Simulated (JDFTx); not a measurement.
The system is CuO.

```xyz
2
Lattice="2.5526 0.0000 0.0000 0.0000 2.5526 0.0000 0.0000 0.0000 2.5526" Properties=species:S:1:pos:R:3 pbc="T T T"
Cu    0.0000    0.0000    0.0000
O     1.2763    1.2763    1.2763
```

Measurements of this composition are mostly on another form, of space group No. 15.

| Property | Result |
| --- | --- |
| Program | JDFTx 1.7.0 (patched build) |
| Task | relaxation of cell and atoms |
| Functional | revPBE |
| Potentials or basis | SG15-PBE-1.2 with smoothed tails |
| Cutoff | 1361 eV |
| Density cutoff | 10885 eV |
| k mesh | 5 × 5 × 5 |
| Occupations | fermi-dirac, width 0.05 eV |
| Spin | no spin polarisation |

At the start: pressure 25.8 GPa; volume 8.32 Å³/atom.

Q: How do energy, volume and symmetry change on relaxing?

A: Over 7 steps the energy falls by 77.6 meV/atom and the volume is 9.41 Å³/atom (+13.1 %); space group Pm-3m (No. 221, to 0.05 Å).

Step by step:
| step | energy change (eV) | largest force (eV/Å) | pressure (GPa) | volume (Å³) |
| --- | --- | --- | --- | --- |
| 1 | 0.0000 | 0.0000 | 25.80 | 16.63 |
| 2 | -0.0318 | 0.0000 | 22.38 | 16.84 |
| 3 | -0.1499 | 0.0000 | 3.93 | 18.37 |
| 4 | -0.1550 | 0.0000 | 0.77 | 18.72 |
| 5 | -0.1552 | 0.0000 | 0.12 | 18.80 |
| 6 | -0.1552 | 0.0000 | 0.02 | 18.81 |
| 7 | -0.1552 | 0.0000 | 0.01 | 18.81 |

Final structure:
```xyz
2
Lattice="2.6595 0.0000 0.0000 0.0000 2.6595 0.0000 0.0000 0.0000 2.6595" Properties=species:S:1:pos:R:3 pbc="T T T"
Cu    0.0000    0.0000    0.0000
O     1.3297    1.3297    1.3297
```

Caveat: the k mesh is coarse (spacing up to 0.49 Å⁻¹), so the values aren't converged; the plane waves are those of the starting cell, so after so large a change of volume the result is rough; the potentials were made for another functional, which shifts forces and pressure; an odd number of electrons without spin polarisation forces a metal; a magnetic or distorted state may lie lower; the run has no spin polarisation.

The revPBE cell relaxation behind this (2 atoms in its input) took 32 s of wall time on one thread of Intel Xeon 6975P-C (Granite Rapids). The command was `jdftx -c 1 -i CuO.in -o CuO.out`. The host was shared with other jobs, which can slow a run.
